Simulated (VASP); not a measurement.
Wanted: the native input for a VASP 6.6.1 run.

| Property | Result |
| --- | --- |
| Task | single point |
| Functional | RPBE |
| Potentials or basis | VASP PAW PBE potentials, release 64 (Si, H) |
| Cutoff | 400 eV |
| k mesh | 1 × 1 × 1 |
| Occupations | gaussian, width 0.05 eV |
| Spin | no spin polarisation |
| Further INCAR settings | LREAL = Auto; ALGO = Normal; EDIFF = 1e-07; NBANDS = 144; ISYM = 0 |

The structure of Si8H3 lies in POSCAR:

```
Si8H3                                   
1.0
    7.6805938572      7.6805938572      0.0000000000
   -7.6805938572      7.6805938572      0.0000000000
    0.0000000000      0.0000000000     23.4276500000
  Si              H             
    48    18
Selective dynamics
Direct
     0.6957784246666862    0.3011754981526751    0.4071522296127262   T   T   T
     0.8172430022715150    0.6808441801729510    0.4101247896733087   T   T   T
     0.0597213604227262    0.9443737549142622    0.4085522553888927   T   T   T
     0.3053003589675166    0.1946052479276131    0.4306530249836810   T   T   T
     0.9651725937569028    0.5378421050275088    0.4398379489656930   T   T   T
     0.2110560879294541    0.7900996442669604    0.4251920533561532   T   T   T
     0.4602679583184581    0.0337503590160772    0.4445368333704662   T   T   T
     0.5488056111449611    0.4482667624367923    0.4231184706056729   T   T   T
     0.8789338117634935    0.3899616436855014    0.3767250150645966   T   T   T
     0.8765705712638450    0.8722304146471279    0.3738941816164474   T   T   T
     0.1366016214783763    0.1273630268396774    0.3748965563284412   T   T   T
     0.3777532507520611    0.3655142617260238    0.3773763007136328   T   T   T
     0.1136591107684049    0.6261829202747952    0.3774875072280204   T   T   T
     0.3744199670335091    0.8904692545700944    0.3784852921790613   T   T   T
     0.6051202267777949    0.1183319158806753    0.3790891800449485   T   T   T
     0.6251923903483207    0.6184629773269738    0.3756543673672060   T   T   T
     0.0003177047847593    0.2524171184277881    0.3226326508983436   T   T   T
     0.0052568460211800    0.7481177476005624    0.3121800891787862   T   T   T
     0.2518115669471684    0.9976109620987961    0.3132250615071858   T   T   T
     0.4988568923890846    0.2496585585028417    0.3148436201796385   T   T   T
     0.2487446504633866    0.4991444301470395    0.3246995280889502   T   T   T
     0.4974080919104887    0.7543385969815740    0.3239977557264846   T   T   T
     0.7438799677499844    0.0029114304982920    0.3224907329074485   T   T   T
     0.7510419964908529    0.4995476709684082    0.3130677139612782   T   T   T
     0.8731436848506176    0.1265414726071570    0.2643320969517645   T   T   T
     0.8762448383578106    0.6254868624638925    0.2569236939700694   T   T   T
     0.1255735799240345    0.8768362735352229    0.2565009108359362   T   T   T
     0.3752394081762104    0.1247166153045585    0.2572726160100291   T   T   T
     0.1261463662667632    0.3754493268760118    0.2633522209794614   T   T   T
     0.3739443925428750    0.6257681338823413    0.2651730003357884   T   T   T
     0.6243850074896474    0.8739659721796753    0.2632055657520448   T   T   T
     0.6221641089454342    0.3754325048656205    0.2582956153864166   T   T   T
     0.7501454796636206    0.2497604654261111    0.2029257639863998   T   T   T
     0.7483999427507374    0.7517149808882106    0.2023342187035776   T   T   T
     0.9966763730064455    0.0033277068980809    0.2027724148741112   T   T   T
     0.2486791839982916    0.2515823593419604    0.2024344694347354   T   T   T
     0.0026184354524145    0.4981186205345905    0.2021875214321458   T   T   T
     0.2519791095325759    0.7481039370637085    0.2026324645773454   T   T   T
     0.5014710887625963    0.9977015272543923    0.2021755246025362   T   T   T
     0.4967923546615933    0.5029629659120524    0.2031433420590970   T   T   T
     0.8750000000000000    0.3750000000000000    0.1455075519999980   F   F   F
     0.8750000000000000    0.8750000000000000    0.1455075519999980   F   F   F
     0.1250000000000000    0.1250000000000000    0.1455075519999980   F   F   F
     0.3750000000000000    0.3750000000000000    0.1455075519999980   F   F   F
     0.1250000000000000    0.6250000000000000    0.1455075519999980   F   F   F
     0.3750000000000000    0.8750000000000000    0.1455075519999980   F   F   F
     0.6250000000000000    0.1250000000000000    0.1455075519999980   F   F   F
     0.6250000000000000    0.6250000000000000    0.1455075519999980   F   F   F
     0.9516281893000027    0.2983718106999973    0.1067115139999970   F   F   F
     0.7983718106999973    0.4516281893000027    0.1067115139999970   F   F   F
     0.9516281893000027    0.7983718106999973    0.1067115139999970   F   F   F
     0.7983718106999973    0.9516281893000027    0.1067115139999970   F   F   F
     0.2016281893000027    0.0483718106999973    0.1067115139999970   F   F   F
     0.0483718106999973    0.2016281893000027    0.1067115139999970   F   F   F
     0.4516281893000027    0.2983718106999973    0.1067115139999970   F   F   F
     0.2983718106999973    0.4516281893000027    0.1067115139999970   F   F   F
     0.2016281893000027    0.5483718106999973    0.1067115139999970   F   F   F
     0.0483718106999973    0.7016281893000027    0.1067115139999970   F   F   F
     0.4516281893000027    0.7983718106999973    0.1067115139999970   F   F   F
     0.2983718106999973    0.9516281893000027    0.1067115139999970   F   F   F
     0.7016281893000027    0.0483718106999973    0.1067115139999970   F   F   F
     0.5483718106999973    0.2016281893000027    0.1067115139999970   F   F   F
     0.7016281893000027    0.5483718106999973    0.1067115139999970   F   F   F
     0.5483718106999973    0.7016281893000027    0.1067115139999970   F   F   F
     0.2283629735283805    0.7710792948694706    0.4880630063378286   T   T   T
     0.2551639392386448    0.2369092004925308    0.4872548565923653   T   T   T
```

The cell was built by a generator and needn't be a form met in nature.

One way to write it, as run:

INCAR

```
SYSTEM = Si8H3
PREC = Accurate ; ENCUT = 400
EDIFF = 1E-7 ; ISMEAR = 0
SIGMA = 0.05 ; LREAL = Auto
LASPH = .TRUE. ; NELM = 100
ALGO = Normal ; ISIF = 2
LWAVE = .FALSE. ; LCHARG = .FALSE.
GGA = RP ; NBANDS = 144
ISYM = 0 ; LUSENCCL = .FALSE.
```

KPOINTS

```
regular mesh
0
G
  1 1 1
  0 0 0
```

Potentials or basis: VASP PAW PBE potentials, release 64 (Si, H).

Run with:

```sh
$ cat potpaw_PBE.64/Si/POTCAR potpaw_PBE.64/H/POTCAR > POTCAR
$ mpirun -np 1 vasp_gam > vasp.out
```

Results of the run:

```
Largest force          : 0.452 eV/Å
Band gap on the k mesh : 0.50 eV, direct
```

Caveat: the PAW data sets were made with another functional, which shifts forces and pressure a little.

Run time: 2.1 min on 1 × NVIDIA H100 80GB with 1 thread of AMD EPYC 7R13 Processor (Zen 3), on a shared host, peak memory 1.9 GiB.
